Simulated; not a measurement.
All numbers below come from an electronic-structure code, DFT PBE, scalar-relativistic, plane waves, PAW. Settings: cutoff 420 eV, Γ-centred meshes spaced at most about 0.3 Å⁻¹, and about 0.25 Å⁻¹ or finer for metals (2π included), Gaussian smearing. No spin polarisation in the final relaxations.

Temperature and zero-point effects are left out. All come from trial cells, and lower structures may exist.

Task: Order these relaxed structures of Hf3TiN4 by energy, lowest first, with the energy over the lowest of them.
A.

```cif
data_structure
_symmetry_space_group_name_H-M 'P4/mmm'
_symmetry_Int_Tables_number 123
_cell_length_a 3.1762
_cell_length_b 3.1762
_cell_length_c 8.9784
_cell_angle_alpha 90.000
_cell_angle_beta 90.000
_cell_angle_gamma 90.000
_cell_volume 90.58
loop_
_atom_site_label
_atom_site_type_symbol
_atom_site_symmetry_multiplicity
_atom_site_Wyckoff_symbol
_atom_site_fract_x
_atom_site_fract_y
_atom_site_fract_z
_atom_site_occupancy
Hf1 Hf 2 g 0.00000 0.00000 0.75986 1
Hf2 Hf 1 d 0.50000 0.50000 0.50000 1
Ti1 Ti 1 c 0.50000 0.50000 0.00000 1
N1 N 1 a 0.00000 0.00000 0.00000 1
N2 N 2 h 0.50000 0.50000 0.24617 1
N3 N 1 b 0.00000 0.00000 0.50000 1
```

B.

```cif
data_structure
_symmetry_space_group_name_H-M 'P-6m2'
_symmetry_Int_Tables_number 187
_cell_length_a 3.1134
_cell_length_b 3.1134
_cell_length_c 10.7452
_cell_angle_alpha 90.000
_cell_angle_beta 90.000
_cell_angle_gamma 120.000
_cell_volume 90.20
loop_
_atom_site_label
_atom_site_type_symbol
_atom_site_symmetry_multiplicity
_atom_site_Wyckoff_symbol
_atom_site_fract_x
_atom_site_fract_y
_atom_site_fract_z
_atom_site_occupancy
Hf1 Hf 1 f 0.66667 0.33333 0.50000 1
Hf2 Hf 2 h 0.33333 0.66667 0.75596 1
Ti1 Ti 1 e 0.66667 0.33333 0.00000 1
N1 N 2 g 0.00000 0.00000 0.62749 1
N2 N 2 g 0.00000 0.00000 0.11844 1
```

Result: A (0 meV/atom), B (58 meV/atom). Forms: A Hf and Ti ordered on rock salt sites, P4/mmm; B P-6m2. Counting N atoms around Hf and Ti (those within 1.25 times the shortest such distance or 1.15 times the sum of covalent radii, 1.27 where that leaves under three): A has Hf 6, Ti 6; B has Hf 6, Ti 6.

These runs have no spin–orbit coupling, which can matter for Hf. Cells relaxed within their symmetry can be saddle points. Some candidate types were left out of the draw beforehand, so a known form may be missing.

Of two of the runs behind this (PBE cell relaxation; inputs of 8 atoms), the shorter took 5.7 min of wall time and the longer 7.5 min, on one thread of Intel Xeon at 2.5 GHz (Skylake/Cascade Lake). Launch command: `dft run input.yaml --threads 1 --pin off --max-ram 2560MiB --backend cpu --events-out ev --progress --plain --runs-dir out`. The hosts were shared with other jobs. The program was a development build.
